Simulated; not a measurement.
# Forms of SiB₃: one energy to predict

Level of theory: DFT PBE, scalar-relativistic, plane waves, PAW. All cells share a 420 eV cutoff and Γ-centred k meshes spaced about 0.3 Å⁻¹ or finer (0.25 for metals, 2π included). No spin polarisation.

All energies are static (0 K, no zero-point motion). Rows are sorted by volume; energies count from the lowest form computed. Coordination counts B atoms around Si (those within 1.25 times the shortest such distance or 1.15 times the sum of covalent radii; a slash parts the counts of unlike sites).

```csv
row,form,source,atoms,coordination,V (Å³/atom),gap on mesh (eV),ΔE (meV/atom)
1,P6_3/mmc,invented,8,Si 6,8.1,0,?
2,R-3m,invented,16,Si 3/6,9.2,0,0
3,R3m,invented,12,Si 4,9.3,0,113
4,Cmcm,invented,8,Si 5,9.5,0,102
5,R-3,invented,8,Si 3,10.2,0,99
6,R-3m,invented,8,Si 3,14.1,0,133
```

The cell of row 1:

```cif
data_structure
_symmetry_space_group_name_H-M 'P 1'
_symmetry_Int_Tables_number 1
_cell_length_a 2.9267
_cell_length_b 2.9267
_cell_length_c 8.6906
_cell_angle_alpha 90.000
_cell_angle_beta 90.000
_cell_angle_gamma 120.000
_cell_volume 64.47
loop_
_atom_site_label
_atom_site_type_symbol
_atom_site_fract_x
_atom_site_fract_y
_atom_site_fract_z
_atom_site_occupancy
Si1 Si 0.00000 0.00000 0.00000 1
Si2 Si 0.00000 0.00000 0.50000 1
B1 B 0.33333 0.66667 0.15564 1
B2 B 0.66667 0.33333 0.65564 1
B3 B 0.33333 0.66667 0.34436 1
B4 B 0.66667 0.33333 0.84436 1
B5 B 0.33333 0.66667 0.75000 1
B6 B 0.66667 0.33333 0.25000 1
```

Question: How far above the lowest form does the open row lie?

Answer: 111 meV/atom, which puts it above row 4 and level, within the accuracy, with row 3. Counting B atoms around Si, row 1 has Si 6 and the lowest form (row 2) has Si 3/6. Row 1 holds B–B nets (shortest 1.64 Å); the lowest form (row 2) holds Si–Si pairs (shortest 2.28 Å) and B–B bonds in all directions (shortest 1.76 Å).

An observed structure of this formula, if there is one, may be missing.

The k mesh leaves some 4 meV/atom of noise in the energy of each metallic cell. No dispersion correction is applied, so the spacing and binding between layers, chains or molecules are poorly described (R-3), and this can change margins and order among such cells. Cells relaxed within their symmetry can be saddle points. Some types were kept out of the candidates beforehand, so the set may lack a known form.

Timing: 13 of the runs behind this (3 unconverged or failed) lasted 8.4 to 88 s of wall time each (median 20 s), on 1 to 3 threads of AMD EPYC 9R45 (Zen 5). Of these: PBE cell relaxation (9 runs, 8 to 16 atoms), 8.4 to 64 s each on one thread; PBE phonon run, 88 s on 3 threads. Launch command of the longest: `dft run input.yaml --threads 3 --pin off --max-ram 7680MiB --backend cpu --events-out ev --progress --plain --runs-dir out`. The times give a sense of scale, and aren't a controlled comparison. The hosts were shared, and the program was a development build.
